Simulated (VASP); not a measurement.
**Results of a VASP single-point calculation on ZnSe (wurtzite)**

POSCAR

```
Zn Se
 1.0000000000000000
     3.9997796093151670   -0.0000000000285287   -0.0000000000000000
    -1.9998898046328764    3.4639107512201956   -0.0000000000000000
    -0.0000000000000000    0.0000000000000000    6.5694959725439190
 Zn  Se
   2   2
Cartesian
  0.0000000000164713  2.3092738341372869  0.0030575296016901
  1.9998898046658187  1.1546369170543789  3.2878055158736497
  0.0000000000164713  2.3092738341372869  2.4605034601022790
  1.9998898046658187  1.1546369170543789  5.7452514463742386
```

```
gap between bands v and c : 1.11 eV
least direct gap          : 1.11 eV
```

Band v is the last that the valence electrons fill when counted band by band, and c is the next. Levels in eV from the top of v:

```
point    v−1      v     c   c+1
    Γ   0.00   0.00  1.11  2.17
    M  -1.75  -0.90  2.94  3.42
    K  -2.36  -2.14  3.71  5.35
    A  -0.48  -0.48  2.64  2.64
    L  -1.62  -1.62  2.74  2.74
    H  -1.35  -1.35  3.63  3.63
```

Q: Which of these levels of theory gave these results?
A. LDA
B. PBE with spin–orbit coupling
C. PBE
D. r²SCAN
E. PBE0
F. HSE06
G. PBEsol

A: A.

The INCAR was:

```
NSW = 0
LCHARG = .FALSE.
NBANDS = 26
IBRION = -1
NELM = 120
ISIF = 2
GGA = CA
ENCUT = 520
PREC = Accurate
LASPH = .TRUE.
EDIFF = 1E-7
LREAL = .FALSE.
ISMEAR = 0
SIGMA = 0.01
LWAVE = .FALSE.
```

The LDA single point behind this (4 atoms in its input) took 2.1 min of wall time on one MPI rank of Intel Xeon Platinum 8488C. Command: `mpirun -np 1 vasp_std`. The host was shared with other jobs.
